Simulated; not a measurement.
The calculation used DFT PBE, scalar-relativistic, plane waves, PAW. Settings: cutoff 420 eV, Γ-centred meshes spaced at most about 0.3 Å⁻¹, and about 0.25 Å⁻¹ or finer for metals (2π included), Gaussian smearing. No spin polarisation.

Each guess is relaxed in cell and atoms at zero pressure, on a coarse mesh first where it starts far from rest and then on a converged one. The steps can't lower the symmetry of the start, but it can rise. Energies are static (0 K, no zero-point motion).

Two unrelaxed guesses for LuSb5:

A.

```cif
data_structure
_symmetry_space_group_name_H-M 'P6/mmm'
_symmetry_Int_Tables_number 191
_cell_length_a 6.4711
_cell_length_b 6.4711
_cell_length_c 5.1149
_cell_angle_alpha 90.000
_cell_angle_beta 90.000
_cell_angle_gamma 120.000
_cell_volume 185.50
loop_
_atom_site_label
_atom_site_type_symbol
_atom_site_symmetry_multiplicity
_atom_site_Wyckoff_symbol
_atom_site_fract_x
_atom_site_fract_y
_atom_site_fract_z
_atom_site_occupancy
Lu1 Lu 1 a 0.00000 0.00000 0.00000 1
Sb1 Sb 2 c 0.33333 0.66667 0.00000 1
Sb2 Sb 3 g 0.50000 0.00000 0.50000 1
```

B.

```cif
data_structure
_symmetry_space_group_name_H-M 'P6/mmm'
_symmetry_Int_Tables_number 191
_cell_length_a 5.3528
_cell_length_b 5.3528
_cell_length_c 7.2662
_cell_angle_alpha 90.000
_cell_angle_beta 90.000
_cell_angle_gamma 120.000
_cell_volume 180.31
loop_
_atom_site_label
_atom_site_type_symbol
_atom_site_symmetry_multiplicity
_atom_site_Wyckoff_symbol
_atom_site_fract_x
_atom_site_fract_y
_atom_site_fract_z
_atom_site_occupancy
Lu1 Lu 1 b 0.00000 0.00000 0.50000 1
Sb1 Sb 4 h 0.66667 0.33333 0.79599 1
Sb2 Sb 1 a 0.00000 0.00000 0.00000 1
```

Question: Do they relax into the same structure? If not, which is lower?

Answer: No. B ends lower, by 271 meV/atom. A: P6/mmm at 30.9 Å³/atom → P6/mmm (CaCu5 type) at 30.1 Å³/atom; B: P6/mmm at 30.1 Å³/atom → P6/mmm at 27.6 Å³/atom. Counting Sb atoms around Lu (those within 1.25 times the shortest such distance or 1.15 times the sum of covalent radii, 1.27 where that leaves under three; a plus sign parts nearer from farther groups), the end of A has Lu 6+12 and the end of B has Lu 2+12. The end of A holds Sb–Sb nets (shortest 3.02 Å); the end of B holds Sb–Sb pairs (shortest 2.94 Å). End of A. Conventional cell: a = 6.039 Å, c = 5.721 Å. Lu has 6 Sb at 3.49 Å and 12 Sb at 4.16 Å; Sb on a site of symmetry -6m2 has 9 Sb at 3.35–3.49 Å and 3 Lu at 3.49 Å; Sb on a site of symmetry mmm has 4 Sb at 3.02 Å and 4 Sb at 3.35 Å. End of B. Conventional cell: a = 5.562 Å, c = 6.171 Å. Around Lu lie 2 Sb at 3.09 Å and 12 Sb at 3.53 Å; around Sb on a site of symmetry 3m lie 1 Sb at 2.94 Å, 4 Sb at 3.21–3.23 Å, 3 Lu at 3.53 Å and 3 Sb at 3.60 Å; Sb on a site of symmetry 6/mmm is surrounded by 2 Lu at 3.09 Å and 12 Sb at 3.60 Å.

Ends held by symmetry can be saddle points. Spin–orbit coupling, which can matter for Sb, is left out.
